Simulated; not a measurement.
This run works on a generated trial structure, not on a known crystal.

Input and command of a plane-wave DFT calculation:

```yaml
crystal:
  lattice:
    - [3.2489720933, 0.0, 0.0]
    - [0.0, 5.9154978584, 0.0]
    - [0.0, 0.0, 7.4748043369]
  atoms:
    - { symbol: In, position: [0.0, 0.0, 0.2734505086] }
    - { symbol: In, position: [0.0, 0.5, 0.8214939967] }
    - { symbol: In, position: [0.5, 0.5, 0.2171134827] }
    - { symbol: Sb, position: [0.5, 0.0, 0.6500494475] }
    - { symbol: O, position: [0.0, 0.2837656436, 0.1028606037] }
    - { symbol: O, position: [0.5, 0.2126306055, 0.4160866735] }
    - { symbol: O, position: [0.0, 0.7162343564, 0.1028606037] }
    - { symbol: O, position: [0.5, 0.7873693945, 0.4160866735] }
basis:
  ecutwfc: 420
kpoints:
  mp_grid: { grid: [10, 6, 4] }
hamiltonian:
  xc: pbe
scf:
  occupations: { method: gaussian, width: 0.1 }
output:
  forces: true
  stress: true
  eigenvalues: true
relax:
  adjacent_minimum: "off"
  f_tol: 0.01
  max_steps: 80
  cell: { stress_tol: 0.05 }
```

```bash
dft run input.yaml --threads 1 --pin off --max-ram 2560MiB --backend cpu --events-out ev --progress --plain --runs-dir out
```

Processor: Intel(R) Xeon(R) Platinum 8259CL CPU @ 2.50GHz (Skylake/Cascade Lake), 1 thread, on a host shared with other jobs.

Question: Estimate time, memory and problem size.

Answer: About 4.3 min, peak memory 0.69 GiB. It solves 47 bands at 72 k points (after reduction by symmetry) with about 2817 plane waves (on the last cell), in 32 SCF iterations over 6 ionic steps.
